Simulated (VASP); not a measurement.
VN, 12 atoms in the cell. The cell holds a slab with vacuum, 12 atoms: a = 2.912 Å, b = 2.912 Å, c = 30.152 Å, α = 90.00°, β = 90.00°, γ = 90.00°. The cell was built by a generator and needn't be a form met in nature.

| Quantity | Value |
| --- | --- |
| Program | VASP 6.6.1 |
| Task | relaxation of the atoms |
| Functional | PBE |
| Potentials or basis | VASP PAW PBE potentials, release 64 (V_sv, N) |
| Cutoff | 520 eV |
| k mesh | 11 × 11 × 1 |
| Occupations | methfessel-paxton, width 0.1 eV |
| Spin | no spin polarisation |
| Dipole correction | yes |
| Atoms held fixed (from 0) | [0, 6] |
| Further INCAR settings | ALGO = Fast; EDIFF = 1e-06; IBRION = 2; EDIFFG = -0.02; NSW = 90 |

Potentials or basis: VASP PAW PBE potentials, release 64 (V_sv, N).

The run is started by

```console
$ cat potpaw_PBE.64/V_sv/POTCAR potpaw_PBE.64/N/POTCAR > POTCAR
$ mpirun -np 4 vasp_std > vasp.out
```

Hardware: 4 MPI ranks on AMD EPYC 9R45 (Zen 5) (shared host).

Q: How long does it take, and how much memory?

A: It took 18 min on 4 MPI ranks on AMD EPYC 9R45 (Zen 5), with other jobs on the host, peak memory 0.55 GiB a rank. Counts: scf iterations 213, k points 21, ion steps 12.
